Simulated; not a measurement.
# AuCu3-type LuPt3

Computed with an electronic-structure code (plane waves, PAW, 420 eV cutoff): PBE, scalar-relativistic, no spin polarisation, 3×3×6 k-mesh, Gaussian smearing of 0.05 eV; PAW files: the program's generated set soft_2.

```cif
data_structure
_symmetry_space_group_name_H-M 'P 1'
_symmetry_Int_Tables_number 1
_cell_length_a 8.1719
_cell_length_b 8.1719
_cell_length_c 4.0860
_cell_angle_alpha 90.000
_cell_angle_beta 90.000
_cell_angle_gamma 90.000
_cell_volume 272.86
loop_
_atom_site_label
_atom_site_type_symbol
_atom_site_fract_x
_atom_site_fract_y
_atom_site_fract_z
_atom_site_occupancy
Lu1 Lu 0.00000 0.00000 0.00000 1
Pt1 Pt 0.00000 0.25000 0.50000 1
Pt2 Pt 0.25000 0.25000 0.00000 1
Pt3 Pt 0.25000 0.00000 0.50000 1
Lu2 Lu 0.00000 0.50000 0.00000 1
Pt4 Pt 0.00000 0.75000 0.50000 1
Pt5 Pt 0.25000 0.75000 0.00000 1
Pt6 Pt 0.25000 0.50000 0.50000 1
Lu3 Lu 0.50000 0.00000 0.00000 1
Pt7 Pt 0.50000 0.25000 0.50000 1
Pt8 Pt 0.75000 0.25000 0.00000 1
Pt9 Pt 0.75000 0.00000 0.50000 1
Lu4 Lu 0.50000 0.50000 0.00000 1
Pt10 Pt 0.50000 0.75000 0.50000 1
Pt11 Pt 0.75000 0.75000 0.00000 1
Pt12 Pt 0.75000 0.50000 0.50000 1
```

The compound is reported in the structure type of the start.

The cell above (space group Pm-3m at a tolerance of 0.05 Å) comes from a relaxation within its symmetry on a finer mesh. All atoms were then moved at random (spread 0.15 Å) and the cell was relaxed without symmetry.

Does the structure survive?

It returns: the energy ends within 0.1 meV/atom of the undisturbed cell and space group Pm-3m is found again (tolerance 0.05 Å). The test covers only distortions that fit this cell.

step (a selection, trial steps included), E − E(end) (meV/atom) and a bar:
```
        1      476.9 ##############################
        2      107.1 #######
        3        9.0 #
        4        0.0 
        5        0.0
```

Spin–orbit coupling, which matters for such heavy elements, is left out. The k-mesh is coarse, so small energy differences aren't converged.

Wall time of the runs with 16 atoms in the input, where recorded: PBE single point, 26 s; PBE cell relaxation, 16 min. They ran on 2 threads (processor not recorded). Launch command: `dft run input.yaml --threads 2 --pin off --max-ram 2662MiB --backend cpu --events-out ev --progress --plain --runs-dir out`. Each time covers all that its run computed. The program was a development build.
